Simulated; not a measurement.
# Which arrangement of a defect in zincblende SiC is lowest?

Calculated with an electronic-structure code (density functional theory, PAW, plane waves); no spin–orbit coupling unless a column names it. Supercell Si30SnC32, charge 0, a = 8.714 Å, b = 8.714 Å, c = 8.714 Å, α = 90.00°, β = 90.00°, γ = 90.00°, the single k point (¼, ¼, ¼) without its symmetry partners. All starts hold the same atoms, so total energies compare directly. Each was relaxed with PBEsol in a fixed cell; other functionals are single points on PBEsol atoms.

Starts (places in fractions of the cell):
- start 1: Sn started on a Si site and a Si vacancy, 7.55 Å apart on the ideal sites at (0.500, 0.500, 0.500; 0.000, 0.000, 0.000)
- start 2: Sn started on a Si site and a Si vacancy, 3.08 Å apart on the ideal sites at (0.500, 0.500, 0.500; 0.250, 0.250, 0.500)
- start 3: Sn started on a Si site and a Si vacancy, 4.36 Å apart on the ideal sites at (0.500, 0.500, 0.500; 0.000, 0.500, 0.500)
- start 4: Sn started on a Si site and a Si vacancy, 5.34 Å apart on the ideal sites at (0.500, 0.500, 0.500; 0.250, 0.250, 0.000)

Which start is likely to end lowest, and by about how much?

PBEsol: start 3, by 0.05 eV over the next; r²SCAN: start 3, by 0.06 eV over the next.

```tsv
start	PBEsol energy above the lowest (eV)	r²SCAN energy above the lowest (eV)	moment (μB; PBEsol, r²SCAN)	nearest atoms at the end (Å)
start 1	0.06	0.07	2.0; 2.0 (absolute 3.7)	C 2.08, C 2.08, C 2.08, C 2.09
start 2	0.05	0.08	2.0; 2.0 (absolute 3.7)	C 2.07, C 2.08, C 2.08, C 2.12
start 3	0.00	0.00	2.0; 2.0 (absolute 3.8)	C 2.08, C 2.08, C 2.08, C 2.09
start 4	0.05	0.06	2.0; 2.0 (absolute 3.7)	C 2.08, C 2.08, C 2.08, C 2.09
```

The functionals agree on the lowest. By r²SCAN the Boltzmann weight of the second against the lowest is about 0.5 at 1000 K, before site counts and vibrations. In start 3 the two lie half a cell apart, so each meets a partner on both sides. By r²SCAN, against the pair started farthest apart (start 1), the nearest (start 2) lies 0.01 eV higher, and the lowest (start 3) binds by 0.07 eV; the far pair isn't yet free of its partner and images.

Nearest atoms count from the first placed atom, else from the first vacant site. Each end is a point of small forces, not tested as a minimum, and a lower structure may exist that no start reached.

Wall times with 63 atoms in the input: PBEsol relaxation (4 runs), 4.1 to 58 s each on 7 to 8 threads, plus one NVIDIA GB200 GPU for one of the runs; r2SCAN single point (4 runs), 4.4 to 60 s each on 7 to 8 threads, plus one NVIDIA GB200 GPU for one of the runs. They ran on 7 to 8 threads of Arm Neoverse V2, plus one NVIDIA GB200 GPU for 2 of the runs. Launch command of the longest: `dft run in.yaml --threads 7 --pin off --max-ram 13300MiB --runs-dir r --events-out ev --progress --plain`. Each time covers all that its run computed. The hosts were shared, and the program was a development build.
